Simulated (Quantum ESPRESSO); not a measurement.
ReS2, 3 atoms in the cell. The structure is cubic, space group Fm-3m (No. 225). The conventional cell has a = 5.944 Å, b = 5.944 Å, c = 5.944 Å, α = 90.00°, β = 90.00°, γ = 90.00°. Re (site symmetry m-3m) has 8 S at 2.57 Å as nearest neighbours. Around S (site symmetry -43m) lie 4 Re at 2.57 Å. Measurements of this composition are mostly on another form, of space group No. 2.

```yaml
Program: Quantum ESPRESSO 7.5
Task: single point
Functional: PW91
Potentials_or_basis: SPMS 1.0 PBE
Cutoff: 884 eV
Density_cutoff: 3537 eV
k_mesh: 6 × 6 × 6
Occupations: gaussian, width 0.05 eV
Spin: collinear spin, ferromagnetic start
Starting_moments: "[3.0, 0.0, 0.0] μB"
Hubbard_terms: Re d U = 5 eV
Hubbard_projectors: ortho-atomic
Double: 0
Start_of_the_occupations: atomic
Moments_locked: none
Magnetic_state_asked_for: free
Formal_shell_electrons: 1 d3
SCF_threshold: 1.2e-07 Ry
Most_SCF_iterations: 100
Mixing_ndim: 20
Mixing_beta: 0.7
```

Potentials or basis: SPMS 1.0 PBE.

Command:

```bash
$ OMP_NUM_THREADS=1 mpirun -n 2 pw.x -nk 2 -in pw.in > pw.out
```

Hardware: 2 MPI ranks on Intel(R) Xeon(R) Platinum 8259CL CPU @ 2.50GHz (Skylake/Cascade Lake), on a shared host.

Question: Estimate the wall time of this run.

Answer: It took 40 s on 2 MPI ranks on Intel(R) Xeon(R) Platinum 8259CL CPU @ 2.50GHz (Skylake/Cascade Lake), on a shared host, peak memory 0.26 GiB a rank. Counts: scf iterations 9, k pools 2, bands 24, k points 16, g dense 25101.
